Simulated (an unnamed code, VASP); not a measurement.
**Ti8HO (OH/Ti(0001)) in two plane-wave programs**

Aim: how closely do two programs agree when they are given the same cell, functional and k mesh? Of the first pair: The structure shown is the start of the unnamed-code relaxation below; VASP solves that cell, so the two are compared at the walk's first step.

Method: plane waves, with VASP 6.6.1 beside it; PBE, in the unnamed code.

## 1. Set-up

The cell holds 20 atoms: 16 Ti, 2 O and 2 H. Its edges and angles: a = 5.900 Å, b = 5.900 Å, c = 27.387 Å, α = 90.0°, β = 90.0°, γ = 60.0°. Vacuum lies along c.

## 2. The unnamed code: relaxation, PBE

The unnamed code runs on its default PAW (the set named soft_2) files.

The two programs are compared at the cell with which this relaxation starts, whose forces are those of its first step.

Contents of input.yaml:

```yaml
crystal:
  lattice:
    - [5.9, 0.0, 0.0]
    - [2.95, 5.1095498824, 0.0]
    - [0.0, 0.0, 27.3867978225]
  atoms:
    - { symbol: Ti, position: [0.3333333333, 0.3333333333, 0.3286254953] }
    - { symbol: Ti, position: [0.0, 0.0, 0.4141521061] }
    - { symbol: Ti, position: [0.3333333333, 0.3333333333, 0.5021618095] }
    - { symbol: Ti, position: [0.0, 0.0, 0.5813486826] }
    - { symbol: Ti, position: [0.3333333333, 0.8333333333, 0.3286254953] }
    - { symbol: Ti, position: [0.0, 0.5, 0.4141521061] }
    - { symbol: Ti, position: [0.3333333333, 0.8333333333, 0.5021618095] }
    - { symbol: Ti, position: [0.0, 0.5, 0.5813486826] }
    - { symbol: Ti, position: [0.8333333333, 0.3333333333, 0.3286254953] }
    - { symbol: Ti, position: [0.5, 0.0, 0.4141521061] }
    - { symbol: Ti, position: [0.8333333333, 0.3333333333, 0.5021618095] }
    - { symbol: Ti, position: [0.5, 0.0, 0.5813486826] }
    - { symbol: Ti, position: [0.8333333333, 0.8333333333, 0.3286254953] }
    - { symbol: Ti, position: [0.5, 0.5, 0.4141521061] }
    - { symbol: Ti, position: [0.8333333333, 0.8333333333, 0.5021618095] }
    - { symbol: Ti, position: [0.5, 0.5, 0.5813486826] }
    - { symbol: O, position: [0.3333333333, 0.3333333333, 0.6355908396] }
    - { symbol: O, position: [0.8333333333, 0.3333333333, 0.6355908396] }
    - { symbol: H, position: [0.3333333333, 0.3333333333, 0.6713745047] }
    - { symbol: H, position: [0.8333333333, 0.3333333333, 0.6713745047] }
kpoints:
  mp_grid: { grid: [6, 6, 1] }
hamiltonian:
  xc: pbe
scf:
  occupations: { method: fermi_dirac, width: 0.1 }
  convergence: { dr2_threshold: 1.0e-08 }
efield:
  axis: 3
  dipole_correction: true
  ramp_position: 0.97
  ramp_width: 0.06
relax:
  f_tol: 0.02
  max_steps: 60
  constraints: [{ sites: [0, 1, 4, 5, 8, 9, 12, 13] }]
output:
  bader: true
  dos: { projected: true, e_range: [-8, 4] }
  write_potential: true
  write_density: true
  volumetric_format: npy
```

Run with:

```sh
dft run input.yaml --threads 4 --pin off --max-ram 12288MiB --backend cpu --events-out ev --progress --plain --runs-dir out
```

Numbers of over 12 decimals in the logs are rounded to 6 here.

The program printed:

```text
Engine: dft, aarch64-unknown-linux-gnu
Pseudopotentials: kind: paw
Pseudopotential: Ti, paw, valence charge 12, recommended cutoff 420 eV (normal), Ti.paw
Pseudopotential: O, paw, valence charge 6, recommended cutoff 420 eV (normal), O.paw
Pseudopotential: H, paw, valence charge 1, recommended cutoff 420 eV (normal), H.paw
Functional definition: PBE
  parameter kappa = 0.804
  parameter beta = 0.066725
  exchange = pbe_x(kappa = kappa, mu = beta*pi^2/3)
  correlation = pbe_c(beta = beta)
Crystal: 20 atoms, lattice volume = 825.612 Å³
Basis set: ecut = 420 eV, 16039 PW (Γ), exchange–correlation on 80×80×384 points (8 copies of the dense FFT grid, shifted against one another)
Bands: 124, of which v1, the nominal top of the filled ones, is band 103 counted from 1 (102 counted from 0)
Symmetry: 4 space group operations
Space group: Pm (ITA 6), of the structure as read, at distance tolerance 9.4e-5 Å
k-points: 13 of 36 (time reversal used)
Non-local potential: Ti, projectors of the file, l = 0: 3, l = 1: 2, l = 2: 3, l = 3: 1
Non-local potential: O, projectors of the file, l = 0: 2, l = 1: 2, l = 2: 1
Non-local potential: H, projectors of the file, l = 0: 2, l = 1: 1
PAW form: soft (Blöchl's): semilocal exchange-correlation on the pseudo side does not see the compensation charge
PAW one-centre angular grid: Ti, 590 points (default); XC on 64 Gauss nodes
PAW one-centre angular grid: O, 110 points (default); XC on 64 Gauss nodes
PAW one-centre angular grid: H, 110 points (default); XC on 64 Gauss nodes
Initial density: superposition of atomic densities (neutral atoms: chi_scale 0, normalization atom), corrected by the library's trained network
Initial wavefunctions: pseudopotential atomic-orbital guess
Functional: x = pbe(κ = 0.804, μ = 0.219515), c = pbe(β = 0.066725)
SCF iter   1: F=—  HF=-41158.102825 eV  |F-HF|=—  |Δ(HF+E_count)|=         —  Δρ=6.55e-3  dr2=1.79e0  ethr=1.77e-3  p=0.296 e·Å  D=6.48e-2 V/Å  ΔV_dip=-1.77 eV  dr2_dipole=4.32e-1  V_vac-E_F(+/−)=2.29/4.06 eV  ⟨swp⟩=9.2  Hψ=7684  notcnv=0
efield: sawtooth ramp at fractional position 0.9700 (set: `efield.ramp_position`, or a place that a band, a saddle search or an elastic batch's reference lends), width 0.0600; the density the first Hamiltonian is built on has a dipole p = 0.296 e·Å; the dipole correction subtracts the counter field D = 6.48e-2 V/Å, which shifts the + side's vacuum level by -1.77 eV against the − side's; the planar-averaged density in the ramp window peaks in size at 3.5e-5 e/Å³
preconditioner: auto → LDOS  [metal: Δε(μ)=0.010 eV  Ē_g=2.925 eV  σ=0.100 eV  W_gap=0.02  n_scr=126 (ndim 8)  ℏωp=11.1 eV  f_vac=0.574  D(μ)=28.60/eV (n_scr^D=230)  β→1.0]
SCF iter   2: F=—  HF=-41158.060765 eV  |F-HF|=—  |Δ(HF+E_count)|=   4.21e-2  Δρ=2.73e-3  dr2=9.07e-2  ethr=8.67e-4  p=0.355 e·Å  D=7.79e-2 V/Å  ΔV_dip=-2.13 eV  dr2_dipole=6.94e-3  V_vac-E_F(+/−)=2.23/4.36 eV  ⟨swp⟩=3.1  Hψ=2413  notcnv=0
SCF iter   3: F=—  HF=-41158.062519 eV  |F-HF|=—  |Δ(HF+E_count)|=   1.75e-3  Δρ=9.46e-4  dr2=2.22e-2  ethr=4.40e-5  p=0.362 e·Å  D=7.94e-2 V/Å  ΔV_dip=-2.17 eV  dr2_dipole=2.95e-3  V_vac-E_F(+/−)=2.20/4.37 eV  ⟨swp⟩=2.2  Hψ=2463  notcnv=0
SCF iter   4: F=—  HF=-41158.061976 eV  |F-HF|=—  |Δ(HF+E_count)|=   5.43e-4  Δρ=2.74e-4  dr2=2.81e-3  ethr=1.08e-5  p=0.369 e·Å  D=8.09e-2 V/Å  ΔV_dip=-2.22 eV  dr2_dipole=6.38e-4  V_vac-E_F(+/−)=2.18/4.40 eV  ⟨swp⟩=2.1  Hψ=2107  notcnv=0
SCF iter   5: F=—  HF=-41158.062117 eV  |F-HF|=—  |Δ(HF+E_count)|=   1.41e-4  Δρ=1.04e-4  dr2=1.73e-4  ethr=1.36e-6  p=0.372 e·Å  D=8.15e-2 V/Å  ΔV_dip=-2.23 eV  dr2_dipole=2.65e-5  V_vac-E_F(+/−)=2.18/4.41 eV  ⟨swp⟩=2.5  Hψ=2313  notcnv=0
SCF iter   6: F=—  HF=-41158.062150 eV  |F-HF|=—  |Δ(HF+E_count)|=   3.32e-5  Δρ=4.20e-5  dr2=3.00e-5  ethr=8.42e-8  p=0.373 e·Å  D=8.17e-2 V/Å  ΔV_dip=-2.24 eV  dr2_dipole=8.12e-6  V_vac-E_F(+/−)=2.18/4.41 eV  ⟨swp⟩=3.2  Hψ=2566  notcnv=0
SCF iter   7: F=—  HF=-41158.062181 eV  |F-HF|=—  |Δ(HF+E_count)|=   3.15e-5  Δρ=1.54e-5  dr2=2.92e-6  ethr=1.45e-8  p=0.373 e·Å  D=8.17e-2 V/Å  ΔV_dip=-2.24 eV  dr2_dipole=3.34e-7  V_vac-E_F(+/−)=2.18/4.42 eV  ⟨swp⟩=2.3  Hψ=2352  notcnv=0
SCF iter   8: F=—  HF=-41158.062604 eV  |F-HF|=—  |Δ(HF+E_count)|=   4.23e-4  Δρ=5.87e-6  dr2=4.14e-7  ethr=1.42e-9  p=0.373 e·Å  D=8.17e-2 V/Å  ΔV_dip=-2.24 eV  dr2_dipole=6.50e-10  V_vac-E_F(+/−)=2.18/4.42 eV  ⟨swp⟩=3.2  Hψ=2898  notcnv=0
SCF iter   9: F=—  HF=-41158.062604 eV  |F-HF|=—  |Δ(HF+E_count)|=   1.96e-7  Δρ=1.77e-6  dr2=4.61e-8  ethr=2.01e-10  p=0.373 e·Å  D=8.17e-2 V/Å  ΔV_dip=-2.24 eV  dr2_dipole=5.45e-9  V_vac-E_F(+/−)=2.18/4.42 eV  ⟨swp⟩=3.1  Hψ=2764  notcnv=0
SCF iter  10: F=-41158.062604 eV  HF=-41158.062604 eV  |F-HF|=5.60e-9  |Δ(HF+E_count)|=   9.35e-8  Δρ=6.66e-7  dr2=6.72e-9  ethr=4.85e-12  p=0.373 e·Å  D=8.17e-2 V/Å  ΔV_dip=-2.24 eV  dr2_dipole=2.50e-11  V_vac-E_F(+/−)=2.18/4.42 eV  ⟨swp⟩=13.6  Hψ=12757  notcnv=0
[...]
E_vefield    = 13.950847  (∫n·V_field dr)
  E_ewald      = 102236.281157
  E_smearing   = -0.930032  (= −TS)
  E_closure    = 0.000000  (closes the sum)
  Σ components = -41158.676374   (vs F -41158.676374, Δ=0.00e0)
--- Forces (eV/Å), atoms counted from 1 ---
  atom   1  Ti     0.00000000    -0.02306016     0.60199399
  atom   2  Ti    -0.00000000     0.06190646    -0.68533290
  atom   3  Ti    -0.00000000     0.00089111     0.00179845
  atom   4  Ti    -0.00000000    -0.00181758    -0.00215563
  atom   5  Ti     0.00000000     0.02171989     0.57727317
  atom   6  Ti    -0.00000000    -0.05811357    -0.49470373
  atom   7  Ti     0.00000000    -0.00293522    -0.00002699
  atom   8  Ti     0.00000000     0.00400776    -0.00214939
  atom   9  Ti     0.00000000    -0.02306016     0.60199399
  atom  10  Ti    -0.00000000     0.06190646    -0.68533290
  atom  11  Ti    -0.00000000     0.00089111     0.00179845
  atom  12  Ti    -0.00000000    -0.00181758    -0.00215563
  atom  13  Ti     0.00000000     0.02171989     0.57727317
  atom  14  Ti    -0.00000000    -0.05811357    -0.49470373
  atom  15  Ti     0.00000000    -0.00293522    -0.00002699
  atom  16  Ti     0.00000000     0.00400776    -0.00214939
  atom  17  O      0.00000000    -0.00351221     0.01215626
  atom  18  O      0.00000000    -0.00351221     0.01215626
  atom  19  H     -0.00000000     0.00092752    -0.00885643
  atom  20  H     -0.00000000     0.00092752    -0.00885643
  max |Σ_I F_I| component: 2.80e-5 eV/Å
--- Band table (eV; the first three rows and the last of 13) ---
  k-point 0: bands = [... 99 lower, 2.8722, 2.9363, 2.9471, 3.1211, 3.1720, 3.2074, 3.3265, 3.3723, ... 17 higher]
  k-point 1: bands = [... 99 lower, 2.8345, 2.8648, 2.8790, 2.9379, 3.0582, 3.1453, 3.2000, 3.2113, ... 17 higher]
  k-point 2: bands = [... 99 lower, 2.5450, 2.6645, 2.6899, 2.7401, 2.7531, 2.8363, 2.8829, 2.8929, ... 17 higher]
  k-point 12: bands = [... 99 lower, 2.3641, 2.3753, 2.5165, 2.5885, 2.6309, 2.6657, 2.6933, 2.8031, ... 17 higher]
--- Relaxed structure (6 steps of the walk, 6 accepted, 0 SCFs on fresh bases) ---
  F+E_penalty+E_count = -41158.67637428 eV   max|allowed force component| = 1.216e-2 eV/Å
  atoms:
    - { symbol: Ti, position: [0.333333, 0.3333333333, 0.328625] }
    - { symbol: Ti, position: [-1.8041124147573854e-17, 0.0, 0.414152] }
    - { symbol: Ti, position: [0.328990, 0.342020, 0.503019] }
    - { symbol: Ti, position: [0.00185005, -0.00370011, 0.579917] }
    - { symbol: Ti, position: [0.333333, 0.8333333333, 0.328625] }
    - { symbol: Ti, position: [0.0, 0.5, 0.414152] }
    - { symbol: Ti, position: [0.335577, 0.828846, 0.500060] }
    - { symbol: Ti, position: [-0.00697966, 0.513959, 0.586884] }
    - { symbol: Ti, position: [0.83333333335, 0.3333333333, 0.328625] }
    - { symbol: Ti, position: [0.5, 0.0, 0.414152] }
    - { symbol: Ti, position: [0.828990, 0.342020, 0.503019] }
    - { symbol: Ti, position: [0.501850, -0.00370011, 0.579917] }
    - { symbol: Ti, position: [0.833333, 0.8333333333, 0.328625] }
    - { symbol: Ti, position: [0.500000, 0.5, 0.414152] }
    - { symbol: Ti, position: [0.835577, 0.828846, 0.500060] }
    - { symbol: Ti, position: [0.493020, 0.513959, 0.586884] }
    - { symbol: O, position: [0.347854, 0.304291, 0.629391] }
    - { symbol: O, position: [0.847854, 0.304291, 0.629391] }
    - { symbol: H, position: [0.362113, 0.275775, 0.664531] }
    - { symbol: H, position: [0.862113, 0.275775, 0.664531] }
--- Bader charges: 20 sites ---
  site symbol  charge [e]  shift [e]
     0     Ti     -0.0541     0.0000
     1     Ti      0.0624     0.0000
     2     Ti      0.1849     0.0000
     3     Ti      0.0425     0.0001
     4     Ti     -0.0562     0.0000
     5     Ti      0.0461     0.0000
     6     Ti      0.0274     0.0000
     7     Ti      0.5270     0.0002
     8     Ti     -0.0541     0.0000
     9     Ti      0.0624     0.0000
    10     Ti      0.1849     0.0000
    11     Ti      0.0425     0.0001
    12     Ti     -0.0562     0.0000
    13     Ti      0.0461     0.0000
    14     Ti      0.0274     0.0000
    15     Ti      0.5270     0.0002
    16      O     -1.3245     0.0018
    17      O     -1.3245     0.0018
    18      H      0.5447     0.0017
    19      H      0.5447     0.0017
  estimated error of the sums over rays = 6.6e-4 e
```

Run time: 4.5 min. Hardware: 4 threads of Arm Neoverse V2, shared host; peak memory 2.9 GiB.

[end of part 1 of 2]

[Lines on the potential files, build, host, timing and source positions are cut from VASP's logs without a mark.]

[Logs are printed without paths, hosts, clocks, repeated set-up lines and the standing remarks that a program may print on its own settings, such as how far it seeks lower states.]

[Hosts, paths, dates, database ids (printed as entryN), source tags and the programs' standing remarks are cut or masked in the printed files.]

[VASP runs that did not converge can be left out without a line of their own.]
